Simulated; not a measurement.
LiCl: relaxation

Run with:

```bash
dft run input.yaml --threads 2 --pin off --max-ram 3584MiB --backend cpu --events-out ev --progress --plain --runs-dir out
```

The input file (plane waves):

```yaml
crystal:
  lattice:
    - [-2.54216462, 5.04995545, 2.58258547]
    - [2.55290618, -2.50735262, 5.1406623]
    - [2.57553423, 2.53932576, 0.00467254]
  atoms:
    - { symbol: Li, position: [0.941876, 0.984593, 0.018833] }
    - { symbol: Li, position: [0.018733, 0.528556, 0.447499] }
    - { symbol: Li, position: [0.525901, 0.750573, 0.683177] }
    - { symbol: Li, position: [0.515242, 0.231853, 0.240534] }
    - { symbol: Cl, position: [0.177174, 0.369579, 0.910902] }
    - { symbol: Cl, position: [0.243038, 0.845053, 0.427133] }
    - { symbol: Cl, position: [0.770152, 0.138176, 0.611191] }
    - { symbol: Cl, position: [0.764051, 0.6233, 0.119195] }
kpoints:
  mp_grid: { grid: [3, 3, 5], shift: [0.0, 0.0, 0.0] }
magnetization:
  spin_polarized: false
scf:
  occupations: { method: fermi_dirac, width: 0.1075 }
  lower_state_search: "off"
hamiltonian:
  pseudopotentials: { kind: paw }
  xc: r2scan
basis:
  ecutwfc: 500
  fft_grid_basis: typed
relax:
  max_steps: 40
  cell: { p_target: 0.0 }
  f_tol: 0.03
output:
  forces: true
  stress: true
  eigenvalues: true
  populations: true
  elf: true
  write_potential: true
  volumetric_format: npy
  dos:
    e_range: [-12, 8]
    de: 0.05
    projected: { site_lists: { Cl: [Cl], Li: [Li] } }
  write_density: true
  bader: false
checkpoint:
  read: saved_state
```

Origin of the cell: a known structure type with other elements, at an estimated volume, so it need not be a known compound.

The saved state is a converged single point of the same cell.

Steps («new basis» is an SCF on plane waves selected anew at the same cell):

```csv
step,ΔF (meV/atom),max force component (eV/Å),P (GPa),volume (Å³),SCF iterations,step was
1,0.0,1.350,2.62,133.44,4,accepted
2,-69.4,0.624,1.00,134.31,6,accepted
3,-103.0,0.104,0.04,133.90,6,accepted
4,-105.0,0.006,-0.02,133.71,5,accepted
5,-105.0,0.000,-0.01,133.67,5,accepted
6,-105.0,0.000,-0.01,133.67,4,new basis
```

Before:

Space group P1 (No. 1); the run's cell has a = 6.216 Å, b = 6.263 Å, c = 3.617 Å, α = 89.41°, β = 73.76°, γ = 98.68°. Shortest distances: Cl–Li 2.23 Å, Cl–Cl 3.14 Å, Li–Li 3.15 Å.

After:

Space group Fm-3m (No. 225); the run's cell has a = 6.261 Å, b = 6.262 Å, c = 3.616 Å, α = 90.00°, β = 73.23°, γ = 99.59°. Shortest distances: Cl–Li 2.56 Å.

```xyz
8
Lattice="-2.5563 5.1122 2.5567 2.5563 -2.5560 5.1131 2.5570 2.5565 -0.0001" Properties=species:S:1:pos:R:3 pbc="T T T"
Li   -0.0081    2.5239    7.6376
Li    2.5480   -0.0321    2.5248
Li    2.5484    2.5243    5.0811
Li   -0.0081    2.5241    2.5243
Cl    2.5488    2.5244    2.5243
Cl    2.5485   -0.0318    5.0809
Cl   -0.0077    5.0803    2.5244
Cl   -0.0081    2.5240    5.0810
```

- Free energy lowered by: 105.0 meV/atom
- Volume change: 0.18 %
- Final pressure: -0.01 GPa
- Relaxation steps listed: 6
- Formation energy (elements under the same functional, gases as molecules, uncorrected): -2.071 eV/atom
- Gap on the mesh: 7.29 eV

The run took 92 s of wall time on 2 CPU thread(s) of a shared host, from a saved density.
